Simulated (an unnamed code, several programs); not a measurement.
Hg2SO as one 4-atom ordering (R3m) on the zincblende lattice, relaxed with r2SCAN in the unnamed code (plane waves, PAW): space group R3m (No. 160), trigonal; conventional cell a = 3.907 Å, c = 19.586 Å, 21.58 Å³ an atom. Around O lie 4 Hg at 2.21–2.35 Å; around S lie 4 Hg at 2.52–2.53 Å; around Hg lie 3 O at 2.35 Å and 1 S at 2.52 Å; around Hg lie 1 O at 2.21 Å and 3 S at 2.53 Å. The cell was then scaled with its shape and fractional coordinates held, which makes it stiffer than a relaxed compression. No spin polarisation. The prototype was imposed, so other structures may be more stable.

| V (Å³/atom) | E (meV/atom) |
| --- | --- |
| 20.285 | 20.31 |
| 20.932 | 4.78 |
| 21.579 | 0.00 |
| 22.874 | 16.00 |

Question: Pass a cubic E = c₀ + c₁u + c₂u² + c₃u³, with u = V − 21.418 Å³, through these points.

Answer: c₀ = 0.28, c₁ = -3.514, c₂ = 11.334, c₃ = -1.0327 (meV and Å³).

Question: Where is the minimum, and what bulk modulus follows?

Answer: dE/du = 0 at u = +0.158, so V₀ = 21.58 Å³. B = V₀ d²E/dV² = 21.58 × (2c₂ + 6c₃u) = 21.58 × 21.687 = 468 meV/Å³, and 1 meV/Å³ is 0.16022 GPa: 75 GPa. A third-order Birch-Murnaghan fit to all five points gives 21.58 Å³ and 74 GPa.

Question: Predict the energy and the pressure at the withheld volume, 22.227 Å³.

Answer: With u = +0.809: E ≈ 4.31 meV and P = −dE/dV ≈ -2.05 GPa. The run gives 4.22 meV and, from its stress, -2.04 GPa.

Timing: 5 of the runs behind this (r2SCAN single point; inputs of 4 atoms) took 15 to 21 s of wall time each (median 18 s), on 2 threads of Arm Neoverse N1. Launch command: `dft run input.yaml --threads 2 --pin off --max-ram 2764MiB --backend cpu --events-out ev --progress --plain --runs-dir out`. The hosts were shared, so the times are rough. The unnamed code was a development build.
